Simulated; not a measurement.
Two states of NiF2

```yaml
crystal:
  lattice:
    - [4.60368, 0.00000, 0.00000]
    - [0.00000, 4.60368, 0.00000]
    - [0.00000, 0.00000, 3.02624]
  atoms:
    - { symbol: Ni, position: [0.00000, 0.00000, 0.00000] }
    - { symbol: Ni, position: [0.50000, 0.50000, 0.50000] }
    - { symbol: F, position: [0.30400, 0.30400, 0.00000] }
    - { symbol: F, position: [0.69600, 0.69600, 0.00000] }
    - { symbol: F, position: [0.80400, 0.19600, 0.50000] }
    - { symbol: F, position: [0.19600, 0.80400, 0.50000] }
```

Single point with PBE, with U_eff = 6.26 eV on Ni d (all-electron-ortho-atomic projectors). Cutoff 420 eV, PAW datasets, 5×5×8 Γ-centred k mesh, fermi-dirac filling (width 0.0351 eV).

State A: Ni1 up, Ni2 up (collinear spin). State B: Ni1 up, Ni2 down (collinear spin).

Which state is lower, and how do they differ?

State B is lower by 7.3 meV an atom at zero smearing.

| state | free energy (meV/atom) | largest moment in a small sphere (μB) | net moment (μB/cell) | gap on mesh (eV) | pressure (GPa) | largest force (eV/Å) |
| --- | --- | --- | --- | --- | --- | --- |
| A | 7.3 | 1.75 | 4.00 | 4.71 | 13.9 | 0.21 |
| B | 0.0 | 1.74 | 0.00 | 5.26 | 13.6 | 0.23 |

Origin: a known structure type with other elements, at an estimated volume, so it need not be a known compound. Caveats: atoms or cell far from equilibrium; gaps of Fe, Co and Ni magnets come out low on these datasets; an odd or shifted mesh can miss the band edges, so this level's true gap may be smaller.

Time and hardware: of two timed runs behind this (inputs of 6 atoms), the shorter took 52 s of wall time and the longer 65 s, on one thread (processor not recorded). The program was a development build.
